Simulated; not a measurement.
This script for a comparison of enthalpies under pressure of two structures of RbBr with the program through its Python package holds a mistake.

Script `transition_rbbr.py`:
```python
import dft as az
import numpy as np
import pandas as pd


def nias(first, second, a):
    return (
        az.Lattice.from_parameters(a, a, 1.6 * a, alpha=90, beta=90, gamma=120)
        .space_group(194)
        .atom(first, [0, 0, 0])
        .atom(second, [1 / 3, 2 / 3, 0.25])
    )


def rocksalt(first, second, a):
    return (
        az.Lattice.fcc(a)
        .space_group(225)
        .atom(first, [0, 0, 0])
        .atom(second, [0.5, 0.5, 0.5])
        .primitive()
    )


def compute(name, crystal, pressure=0.0):
    calc = (
        crystal.calculation()
        .functional("lda")
        .basis(470)
        .kpoints(spacing=0.44)
        .occupations("fermi_dirac", width=0.02)
    )
    calc = calc.relax(force_tolerance=0.01, max_steps=30, cell=True, pressure=pressure)
    return calc.run(threads=1)


def volume_per_atom(outcome):
    return abs(np.linalg.det(outcome.lattice.cell_ang)) / len(outcome.lattice.sites)


def main() -> None:
    phases = {}
    phases["NiAs"] = nias("Rb", "Br", 4.75)
    phases["rocksalt"] = rocksalt("Rb", "Br", 6.71)

    pressures = [0, 10, 20, 30]
    enthalpy, volume = {name: [] for name in phases}, {name: [] for name in phases}
    for p in pressures:
        for name, crystal in phases.items():
            o = compute(name, crystal, pressure=p)
            volume[name].append(volume_per_atom(o))
            enthalpy[name].append(o.report["energy_sigma0_ev"] / len(o.lattice.sites) + p * volume[name][-1])
    gap = np.array(enthalpy["rocksalt"]) - np.array(enthalpy["NiAs"])
    rows = [(p, va, vb, 1000 * d) for p, va, vb, d in zip(pressures, volume["NiAs"], volume["rocksalt"], gap)]
    print(pd.DataFrame(rows, columns=["P (GPa)", "V NiAs (A^3/atom)", "V rocksalt (A^3/atom)", "H(rocksalt) - H(NiAs) (meV/atom)"]).round(4).to_string(index=False))
    crossings = [p0 - g0 * (p1 - p0) / (g1 - g0) for p0, p1, g0, g1 in zip(pressures, pressures[1:], gap, gap[1:]) if g0 * g1 < 0]
    print("crossing near", [round(float(p), 1) for p in crossings], "GPa") if crossings else print("no crossing in this range")


if __name__ == "__main__":
    main()
```

```console
$ python transition_rbbr.py
 P (GPa)  V NiAs (A^3/atom)  V rocksalt (A^3/atom)  H(rocksalt) - H(NiAs) (meV/atom)
       0            37.0120                37.0504                          -24.1938
      10            27.3677                28.2667                         8931.9504
      20            23.2391                24.9492                        34073.3123
      30            20.9487                22.9138                        58786.4943
crossing near [0.0] GPa
```

The script ran to its end, but the result can't be trusted. Why?

The fault: the PV term multiplies GPa by cubic angstrom with no conversion to eV. Mended:

```diff
--- before
+++ after
@@ -51,3 +51,3 @@
             volume[name].append(volume_per_atom(o))
-            enthalpy[name].append(o.report["energy_sigma0_ev"] / len(o.lattice.sites) + p * volume[name][-1])
+            enthalpy[name].append(o.report["energy_sigma0_ev"] / len(o.lattice.sites) + p * volume[name][-1] / 160.21766)
     gap = np.array(enthalpy["rocksalt"]) - np.array(enthalpy["NiAs"])
```

With that change:

```console
$ python transition_rbbr.py
 P (GPa)  V NiAs (A^3/atom)  V rocksalt (A^3/atom)  H(rocksalt) - H(NiAs) (meV/atom)
       0            37.0120                37.0504                          -24.1938
      10            27.3677                28.2667                           -1.9652
      20            23.2391                24.9492                           83.6573
      30            20.9487                22.9138                          199.9904
crossing near [10.2] GPa
```

Caveats:
- Total energies depend on the potentials; only differences at equal settings carry meaning.
- At a fixed pressure a relaxation lowers the enthalpy F + PV, while F alone can rise.
- Only these two structures are compared, at zero temperature and with their symmetry kept; either may be hypothetical, and another phase may be lower than both. Differences under 10 to 15 meV an atom lie within the error of mesh and functional.
- The cells are prototypes set up for this calculation and needn't exist.
- Wall time of the script: 60 s on 1 thread of Arm Neoverse V2 (shared host), peak memory 0.46 GiB.

(Lines on the test bed's own set-up are left out of the output.)
